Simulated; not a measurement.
Theory: DFT PBE, scalar-relativistic, plane waves, PAW. Cutoff 420 eV, Γ-centred meshes of about 0.25 Å⁻¹ or finer for metals and 0.3 Å⁻¹ for insulators (2π included), Gaussian smearing. No spin polarisation.

All energies are static (0 K, no zero-point motion).

Compare these two cells of Li₅Sn₂, each relaxed at this level.

A.

```cif
data_structure
_symmetry_space_group_name_H-M 'I4mm'
_symmetry_Int_Tables_number 107
_cell_length_a 6.7729
_cell_length_b 6.7729
_cell_length_c 6.3894
_cell_angle_alpha 90.000
_cell_angle_beta 90.000
_cell_angle_gamma 90.000
_cell_volume 293.10
loop_
_atom_site_label
_atom_site_type_symbol
_atom_site_symmetry_multiplicity
_atom_site_Wyckoff_symbol
_atom_site_fract_x
_atom_site_fract_y
_atom_site_fract_z
_atom_site_occupancy
Li1 Li 8 c 0.27321 0.27321 0.88201 1
Li2 Li 2 a 0.00000 0.00000 0.70848 1
Sn1 Sn 4 b 0.50000 0.00000 0.13186 1
```

B.

```cif
data_structure
_symmetry_space_group_name_H-M 'P6/mmm'
_symmetry_Int_Tables_number 191
_cell_length_a 5.5382
_cell_length_b 5.5382
_cell_length_c 5.0838
_cell_angle_alpha 90.000
_cell_angle_beta 90.000
_cell_angle_gamma 120.000
_cell_volume 135.04
loop_
_atom_site_label
_atom_site_type_symbol
_atom_site_symmetry_multiplicity
_atom_site_Wyckoff_symbol
_atom_site_fract_x
_atom_site_fract_y
_atom_site_fract_z
_atom_site_occupancy
Li1 Li 3 g 0.50000 0.00000 0.50000 1
Li2 Li 2 e 0.00000 0.00000 0.76205 1
Sn1 Sn 2 c 0.33333 0.66667 0.00000 1
```

Task: Which would you expect to be lower, and how large is the difference?

Result: A is lower, by 45 meV/atom. A has space group I4mm (No. 107), 20.9 Å³/atom and no gap on its mesh; B has space group P6/mmm (No. 191), 19.3 Å³/atom and no gap. Counting all near atoms (those within 1.25 times the shortest distance at each site; a plus sign parts nearer from farther groups; a slash parts the counts of unlike sites), A has Li 10/8+4, Sn 8+4 and B has Li 1+1/12, Sn 15. The lower one is the more open, so pressure narrows the difference. Both come from trial cells of a structure search, whose lowest cell (R-3m, 18.2 Å³/atom) lies 143 meV/atom below the lower of the two. The part of the Crystallography Open Database at hand lists Li5Sn2 in space group No. 166, which no cell shown has.

Cells relaxed within their symmetry can be saddle points. Some types were kept out of the candidates beforehand, so the set may lack a known form.

Time and hardware: 3 of the runs behind this (PBE cell relaxation; inputs of 7 atoms) needed 22 s to 3.8 min of wall time each, on one thread of Arm Neoverse V2. Launch command: `dft run input.yaml --threads 1 --pin off --max-ram 2560MiB --backend cpu --events-out ev --progress --plain --runs-dir out`. The hosts were shared, so the times are rough. The program was a development build.
